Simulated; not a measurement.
## Calculated ⁶⁷Zn nuclear quadrupole resonance for Zn3P2O8

Cell: an entry of the Crystallography Open Database (COD) whose atoms were relaxed with PBE, the cell held.

```cif
data_Zn3P2O8
_symmetry_space_group_name_H-M 'C2/c'
_symmetry_Int_Tables_number 15
_cell_length_a 8.1400
_cell_length_b 5.6300
_cell_length_c 15.0400
_cell_angle_alpha 90.000
_cell_angle_beta 105.130
_cell_angle_gamma 90.000
loop_
_atom_site_label
_atom_site_type_symbol
_atom_site_symmetry_multiplicity
_atom_site_Wyckoff_symbol
_atom_site_fract_x
_atom_site_fract_y
_atom_site_fract_z
Zn1 Zn 4 e 0.5000 0.2351 0.7500
Zn3 Zn 8 f 0.7611 0.0533 0.5677
P P 8 f 0.1555 0.0682 0.6292
O11 O 8 f 0.2194 0.8971 0.5627
O15 O 8 f 0.2860 0.0753 0.7231
O19 O 8 f 0.6091 0.8077 0.5801
O23 O 8 f 0.4875 0.4584 0.6446
```

One atom of each set is listed; the run and its k-mesh use a cell of 26 atoms with edges of 4.95, 4.95, 15.04 Å.

Level of theory: DFT, r2SCAN, plane waves and PAW, scalar-relativistic, 500 eV cutoff, Γ-centred 5×5×2 k-points, Fermi–Dirac smearing 0.02 eV.

⁶⁷Zn: I = 5/2, Q = 122.0 mb (year-2017 value). Static lattice, zero field.

**Question.** Predict the zero-field ⁶⁷Zn lines of each site.

**Answer.** For I = 5/2 and η = 0 the lines are 3|C_Q|/20 and twice that; η pulls their ratio below 2. At large η the states mix, and weaker lines appear at sums of the main ones; lines under 5 % of the strongest are left out.

```csv
site,atoms,V_zz (10²¹ V/m²),C_Q (MHz),η,line frequencies (MHz)
Zn1,2,-5.28,-15.6,0.55,"3.01, 4.44"
Zn3,4,-5.57,-16.4,0.91,"4.08, 4.41, 8.50"
```

The largest force is 0.5 eV/Å, so the atoms aren't at the calculated equilibrium and relaxing them would move these values. With these PAW files V_zz is typically within 2 to 3 % of all-electron values, but misses above 10 % occur on Zn. The database entry as given showed forces above 3 eV/Å or a pressure above 30 GPa, though relaxing it moves no atom far.

Timing: the run behind this (26 atoms in its input) took 2.7 min of wall time on one thread of Arm Neoverse V1, with a peak memory of 1.7 GiB. Launch command: `dft run input.yaml --threads 1 --pin off --max-ram 3072MiB --backend cpu --events-out ev --progress --plain --runs-dir out`. The host was shared, and the program was a development build.
